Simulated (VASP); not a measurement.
# CHClF₂: screened Coulomb integrals of an active space by constrained RPA

CHClF₂, molecule in box, 5 atoms in the cell. R2SCAN, constrained RPA for the effective Coulomb interaction; PAW potentials F_GW, C_GW, Cl_GW, H_GW (PBE set).

Target states: HOMO and LUMO; Empty bands asked for: 120; Cutoff of the response function (eV): 90.

## Input

INCAR.step1:
```
ALGO = Normal
EDIFF = 1E-7
ENCUT = 420
ISMEAR = -1
LASPH = True
LCHARG = False
LMIXTAU = True
LWAVE = True
METAGGA = R2SCAN
NELM = 150
PREC = Accurate
SIGMA = 0.02
```

INCAR.step2, as INCAR.step1 but for:
```
- ALGO = Normal
- NELM = 150
+ ALGO = Exact
+ LOPTICS = True
+ NBANDS = 133
+ NELM = 1
```

INCAR.step3:
```
ALGO = CRPA
ENCUT = 420
ENCUTGW = 90
ISMEAR = -1
LASPH = True
LCHARG = False
LMIXTAU = True
LOCALIZED_BASIS = BLOCH
LWAVE = False
METAGGA = R2SCAN
NBANDS = 136
NCRPA_BANDS = 13 14
NTARGET_STATES = 13 14
PREC = Accurate
PRECFOCK = Fast
SIGMA = 0.02
```

KPOINTS:
```
k-points
0
Gamma
  1 1 1
```

POSCAR:
```
HCClF2
1.0
    7.3600000000      0.0000000000      0.0000000000
    0.0000000000      6.7500000000      0.0000000000
    0.0000000000      0.0000000000      7.0000000000
F C Cl H
2 1 1 1
Direct
    0.5505842300      0.3964370400      0.6428000000
    0.6600000000      0.3700962900      0.3572000000
    0.5601630400      0.4840963000      0.4722285700
    0.3400000000      0.5115481400      0.3766428600
    0.6225543500      0.6299037100      0.4861571400
```

Commands (each step's output is kept before the next begins):
```
cat potpaw_PBE.64/F_GW/POTCAR potpaw_PBE.64/C_GW/POTCAR potpaw_PBE.64/Cl_GW/POTCAR potpaw_PBE.64/H_GW/POTCAR > POTCAR
cp INCAR.step1 INCAR
mpirun -np 4 vasp_std > vasp.out
cp INCAR.step2 INCAR
mpirun -np 4 vasp_std > vasp.out
cp INCAR.step3 INCAR
mpirun -np 4 vasp_std > vasp.out
```

## Result

- Screened Coulomb integral, mean over all pairs of target states (eV): 8.09
- Bare Coulomb integral, mean over all pairs (eV): 10.56
- Screened exchange between different states, mean (eV): 0.35
- Bare exchange between different states, mean (eV): 0.52

Target levels:

| Band | Energy (eV) | Occupation |
|---|---|---|
| 13 | -7.27 | 1.00 |
| 14 | 0.58 | 0.00 |

Screened density-density integrals (eV):

| Band | 13 | 14 |
|---|---|---|
| 13 | 9.78 | 7.52 |
| 14 | 7.52 | 7.55 |

Screened exchange integrals (eV):

| Band | 13 | 14 |
|---|---|---|
| 13 | 9.78 | 0.35 |
| 14 | 0.35 | 7.55 |

Bare density-density integrals (eV):

| Band | 13 | 14 |
|---|---|---|
| 13 | 13.38 | 9.62 |
| 14 | 9.62 | 9.62 |

Limits: the cutoff lies under the usual one of these potentials, so the numbers hold a basis-set error; another level lies only 0.04 eV from the targets, so small changes of the settings can swap it in; the molecule sits in a small periodic box, whose images bear on all the integrals, and no larger one was tried.

VASP 6.6.1 took 544 s on 4 cores (Intel Xeon Platinum 8488C (Sapphire Rapids)), a shared host.
